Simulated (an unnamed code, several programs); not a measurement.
CsI (NiAs type), relaxed with PBE in the unnamed code (plane waves, PAW): the symmetry is P6_3/mmc (No. 194, hexagonal); conventional cell a = 5.429 Å, c = 9.526 Å, 60.78 Å³ an atom. Cs has 6 I at 3.94 Å; I has 6 Cs at 3.94 Å. The cell was then scaled with its shape and fractional coordinates held, which makes it stiffer than a relaxed compression. The calculation is spin-unpolarised, and the structure need not be a phase that has been made.

```csv
V (Å³/atom),E (meV/atom)
57.133,5.73
60.780,0.00
62.603,1.55
64.426,5.41
```

Question: Pass a cubic E = c₀ + c₁u + c₂u² + c₃u³, with u = V − 61.236 Å³, through these points.

Answer: c₀ = 0.15, c₁ = +0.504, c₂ = 0.401, c₃ = -0.0130 (meV and Å³).

Question: Where is the minimum, and what bulk modulus follows?

Answer: dE/du = 0 at u = -0.610, so V₀ = 60.63 Å³. B = V₀ d²E/dV² = 60.63 × (2c₂ + 6c₃u) = 60.63 × 0.850 = 52 meV/Å³, and 1 meV/Å³ is 0.16022 GPa: 8 GPa. A third-order Birch-Murnaghan fit to all five points gives 60.61 Å³ and 8 GPa.

Question: Predict the energy and the pressure at the withheld volume, 58.956 Å³.

Answer: With u = -2.280: E ≈ 1.24 meV and P = −dE/dV ≈ +0.24 GPa. The run gives 1.21 meV and, from its stress, +0.24 GPa.

Timing: 5 of the runs behind this (PBE single point; inputs of 4 atoms) took 5 to 6 s of wall time each (median 5.3 s), on 2 threads of Arm Neoverse N1. Launch command: `dft run input.yaml --threads 2 --pin off --max-ram 2764MiB --backend cpu --events-out ev --progress --plain --runs-dir out`. The hosts were shared, so the times are rough. The unnamed code was a development build.
